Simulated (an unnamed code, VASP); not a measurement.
PbS2: VASP beside the unnamed code

```
Pb S
1.0
     1.90988    1.10267    5.89738
    -1.90988    1.10267    5.89738
     0.00000   -2.20534    5.89738
Pb S
1 2
Direct
  0.00000 0.00000 0.00000
  0.24725 0.24725 0.24725
  0.75275 0.75275 0.75275
```

Alike in both runs: task single point; functional r2SCAN; k mesh 8 × 8 × 8; occupations fermi-dirac, width 0.02 eV; no spin polarisation.

|  | VASP | unnamed code |
| --- | --- | --- |
| version | VASP 6.6.1 | unnamed code |
| potentials or method | VASP PAW PBE potentials, release 64 (Pb_d, S) | plane waves, PAW |
| plane-wave cutoff (eV) | 520 | 500 |
| valence electrons in the cell | 26 | 26 |

```csv
,VASP,unnamed code,unnamed code less VASP
pressure (GPa),0.9,0.9,0.00
rms of the force components (eV/Å),0.010,0.014,+0.0041
```

Atom by atom the forces differ by 0.004 eV/Å (rms over components). The functional is the same, so the differences come from potentials, cutoffs and numerics.

Caveats: the PAW data sets were made with another functional, which shifts forces and pressure a little (VASP). A k mesh can miss the band edges.

Cost of the runs:

- unnamed code: 23 s of wall time on 2 threads (processor not recorded), started by `dft run input.yaml --threads 2 --pin off --max-ram 2211MiB --backend cpu --events-out ev --progress --plain --runs-dir out`.

Each time is that of a single run on a shared host, so it is rough. A run may also have computed things that aren't shown. The unnamed code was a development build. These times show the scale of the cost.
